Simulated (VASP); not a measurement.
**CeO: single point with PBE+U**

The system is CeO.

```
Ce O
1.0
     0.00000    2.42596    2.42596
     2.42596    0.00000    2.42596
     2.42596    2.42596    0.00000
Ce O
1 1
Cartesian
  2.4260 2.4260 2.4260
  0.0000 0.0000 0.0000
```

The cell comes from a database or a generator and needn't be the stable form of this composition.

```json
{
 "Program": "VASP 6.6.1",
 "Task": "single point",
 "Functional": "PBE",
 "Potentials or basis": "VASP PAW PBE potentials, release 64 (Ce, O)",
 "Cutoff": "520 eV",
 "k mesh": "7 × 7 × 7",
 "Occupations": "gaussian, width 0.05 eV",
 "Spin": "collinear spin, zero start",
 "Starting moments": "[0.0, 0.0] μB",
 "Hubbard terms": "Ce f U = 6 eV"
}
```

```yaml
Pressure: 20.2 GPa
Band_gap_on_the_k_mesh: 0.20 eV, indirect (least direct gap 0.77 eV)
Net_moment: 0.00 μB per cell
Valence_electrons_inside_the_program's_atomic_spheres: Ce 9.81; O 5.04
```

Levels at points of the mesh, in eV from the valence-band top:
Spin up:
```tsv
k point	band 6	band 7	band 8	band 9	band 10	band 11	band 12	band 13
(0.00, 0.00, 0.00)	-5.16	-5.16	-5.16	-0.60	0.22	0.22	0.22	1.15
```
Spin down:
```tsv
k point	band 6	band 7	band 8	band 9	band 10	band 11	band 12	band 13
(0.00, 0.00, 0.00)	-5.16	-5.16	-5.16	-0.59	0.22	0.22	0.22	1.15
```

Eigenvalues of the final occupation matrices:
| site | spin | trace | eigenvalues |
| --- | --- | --- | --- |
| site 1 f | 1 | 0.44 | 0.01 0.01 0.01 0.04 0.04 0.04 0.27 |
| site 1 f | 2 | 0.44 | 0.01 0.01 0.01 0.04 0.04 0.04 0.27 |

Wall time 31 s on 1 thread of Intel(R) Xeon(R) 6975P-C (Granite Rapids), with other jobs on the host, peak memory 0.19 GiB.

Caveat: the magnetic or orbital state may not be the lowest; spin-orbit coupling is left out, which moves the levels of the heavy elements; an odd mesh through Γ misses points on the zone boundary, where band edges often lie.
